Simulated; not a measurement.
Level of theory: DFT PBE, scalar-relativistic, plane waves, PAW. All cells share a 420 eV cutoff and Γ-centred k meshes spaced at most about 0.3 Å⁻¹ (about 0.25 or finer for metals, 2π included). No spin polarisation.

All energies are static (0 K, no zero-point motion).

Two relaxed structures of Nb2PdSe5:

A.

```xyz
8
Lattice="6.8862 0.0000 0.0000 -3.4431 5.9636 0.0000 0.0000 0.0000 7.0620" Properties=species:S:1:pos:R:3 pbc="T T T"
Nb    0.0000    3.9758    5.3438
Nb    3.4431    1.9879    5.3438
Pd    0.0000    0.0000    5.5588
Se    0.0000    3.9758    3.0568
Se    3.4431    1.9879    3.0568
Se    2.3254    0.0000    6.3805
Se   -1.1627    2.0139    6.3805
Se    2.2804    3.9497    6.3805
```

B.

```xyz
8
Lattice="-2.3659 3.6882 5.7141 2.3659 -3.6882 5.7141 2.3659 3.6882 -5.7141" Properties=species:S:1:pos:R:3 pbc="T T T"
Nb    0.0000    0.0000    4.2277
Nb    0.0000    0.0000    7.2006
Pd    0.0000    3.6882    0.0000
Se    2.3659    1.6559    0.0000
Se    0.0000    2.0324    5.7141
Se    2.3659    0.0000    3.2408
Se    0.0000    3.6882    2.4734
Se    0.0000    0.0000    0.0000
```

Question: Which would you expect to be lower, and how large is the difference?

Answer: A is lower, by 116 meV/atom. A has space group P31m (No. 157), 36.3 Å³/atom and a gap of 0.68 eV on its mesh; B has space group Immm (No. 71), 24.9 Å³/atom and no gap. Counting Se atoms around Nb and Pd (those within 1.25 times the shortest such distance or 1.15 times the sum of covalent radii, 1.27 where that leaves under three; a plus sign parts nearer from farther groups), A has Nb 1+3, Pd 3 and B has Nb 4, Pd 2+4. In A, Nb is surrounded by 1 Se at 2.29 Å and 3 Se at 2.51 Å; Pd has 3 Se at 2.47 Å; Se on a site of symmetry 3 has 1 Nb at 2.29 Å; 1 more site not described. In B, around Nb lie 4 Se at 2.52–2.56 Å, 2 Pd at 2.79 Å and 1 Nb at 2.97 Å; Pd has 2 Se at 2.47 Å, 4 Nb at 2.79 Å and 4 Se at 3.12 Å; Se on a site of symmetry m2m is surrounded by 2 Nb at 2.52 Å, 2 Se at 2.89 Å and 2 Pd at 3.12 Å; 2 more sites not described. Both come from invented guesses.

Weakly bound directions are ill-defined at this level, which has no dispersion term (P31m, Immm), and this can change margins and order among such cells. Kohn–Sham gaps at this level usually fall short of measured ones. Cells relaxed within their symmetry can be saddle points.
